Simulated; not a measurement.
Level of theory: DFT PBE, scalar-relativistic, plane waves, PAW. Settings: cutoff 420 eV, Γ-centred meshes spaced at most about 0.3 Å⁻¹, and about 0.25 Å⁻¹ or finer for metals (2π included), Gaussian smearing. No spin polarisation in the final relaxations.

These are static total energies at zero pressure.

Two forms of Zn3CdTe4 were relaxed alike.

A.

```
Zn Cd Te
1.0
     4.15166   -5.87001    0.00000
     4.15166    5.87001    0.00000
     0.00000    0.00000    4.14001
Zn Cd Te
3 1 4
Cartesian
  2.0758 2.9350 0.0000
  4.1517 0.0000 2.0700
  2.0758 -2.9350 0.0000
  0.0000 0.0000 2.0700
  6.1331 0.0000 0.0000
  4.1517 -2.8612 2.0700
  4.1517 2.8612 2.0700
  2.1703 0.0000 0.0000
```

B.

```
Zn Cd Te
1.0
     4.44089    0.00000    0.00000
     0.00000    4.44089    0.00000
     0.00000    0.00000   12.61477
Zn Cd Te
3 1 4
Direct
  0.50000 0.50000 0.25958
  0.00000 0.00000 0.50000
  0.50000 0.50000 0.74042
  0.00000 0.00000 0.00000
  0.50000 0.00000 0.37982
  0.00000 0.50000 0.62018
  0.50000 0.00000 0.85991
  0.00000 0.50000 0.14009
```

Task: Which would you expect to be lower, and how large is the difference?

Result: B is lower, by 271 meV/atom. A has Zn and Cd ordered on rock salt sites, space group Cmmm (No. 65), 25.2 Å³/atom and no gap on its mesh; B has Zn and Cd ordered on zinc blende sites, space group P-4m2 (No. 115), 31.1 Å³/atom and a gap of 0.88 eV. Counting Te atoms around Cd and Zn (those within 1.25 times the shortest such distance or 1.15 times the sum of covalent radii), A has Zn 6, Cd 6 and B has Zn 4, Cd 4. The lower one is the more open, so pressure narrows the difference. In A, around Zn on a site of symmetry 2/m lie 6 Te at 2.93–2.94 Å; Cd is surrounded by 6 Te at 3.00–3.01 Å; around Te on a site of symmetry 2mm lie 4 Zn at 2.87–2.94 Å and 2 Cd at 3.00 Å; 2 more sites not described. In B, Zn on a site of symmetry 2mm is surrounded by 4 Te at 2.68–2.69 Å; Cd is surrounded by 4 Te at 2.84 Å; around Te on its first site lie 4 Zn at 2.69 Å; 2 more sites not described. Both come from invented guesses.

These runs have no spin–orbit coupling, which can matter for Te. Kohn–Sham gaps at this level usually fall short of measured ones. The missing spin–orbit coupling can work the other way here. Cells relaxed within their symmetry can be saddle points.

Of two of the runs behind this (PBE cell relaxation; inputs of 8 atoms), the shorter took 2.9 min of wall time and the longer 8.2 min, on one thread of Intel Xeon Platinum 8259CL (Skylake/Cascade Lake). Launch command: `dft run input.yaml --threads 1 --pin off --max-ram 2560MiB --backend cpu --events-out ev --progress --plain --runs-dir out`. The hosts were shared with other jobs. The program was a development build.
